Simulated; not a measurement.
All numbers below come from DFT PBE, scalar-relativistic, plane waves, PAW. Settings: cutoff 420 eV, Γ-centred meshes spaced at most about 0.3 Å⁻¹, and about 0.25 Å⁻¹ or finer for metals (2π included), Gaussian smearing. No spin polarisation.

Temperature and zero-point effects are left out.

Task: Order these relaxed structures of Sb2O by energy, lowest first, with the energy over the lowest of them.
A. Space group P4/mmm (No. 123), tetragonal, a = 4.458 Å, c = 3.051 Å. Sb has 4 O at 2.70 Å and 6 Sb at 3.05–3.15 Å; O is surrounded by 8 Sb at 2.70 Å and 2 O at 3.05 Å.
B. Space group P4/nmm (No. 129), tetragonal, a = 4.207 Å, c = 7.608 Å. Around Sb on a site of symmetry 4mm lie 4 O at 2.35 Å; around Sb on a site of symmetry -4m2 lie 4 Sb at 2.97 Å; O is surrounded by 4 Sb at 2.35 Å and 4 O at 2.97 Å.
C. Space group P4_2/mnm (No. 136), tetragonal, a = 6.562 Å, c = 3.120 Å. Around Sb lies 1 O at 2.04 Å; O has 2 Sb at 2.04 Å.
D. Space group P6_3/mmc (No. 194), hexagonal, a = 5.237 Å, c = 7.953 Å. Around Sb lie 1 O at 1.99 Å and 3 Sb at 3.02 Å; O is surrounded by 2 Sb at 1.99 Å.

Result: B (0 meV/atom), D (24 meV/atom), C (171 meV/atom), A (432 meV/atom). Counting O atoms around Sb (those within 1.25 times the shortest such distance or 1.15 times the sum of covalent radii, 1.27 where that leaves under three; the shortest distance is added where it exceeds 1.18 times the sum of covalent radii; a slash parts the counts of unlike sites): B has Sb 2 from 3.8 Å/4; D has Sb 1; C has Sb 1; A has Sb 4 from 2.7 Å. B holds Sb–Sb nets (shortest 2.97 Å); D holds Sb–Sb nets (shortest 3.02 Å); A holds Sb–Sb bonds in all directions (shortest 3.05 Å) (bonds between like non-metal atoms; other contacts aren't counted). All come from invented guesses. The lowest form computed isn't among them: it has space group I4/mmm (No. 139), 25.8 Å³/atom and lies 7 meV/atom below the best shown.

The k mesh leaves some 4 meV/atom of noise in the energy of each metallic cell. Weakly bound directions are ill-defined at this level, which has no dispersion term (P4_2/mnm), and this can change margins and order among such cells. These runs have no spin–orbit coupling, which can matter for Sb. Cells relaxed within their symmetry can be saddle points. Some candidate types were left out of the draw beforehand, so a known form may be missing.
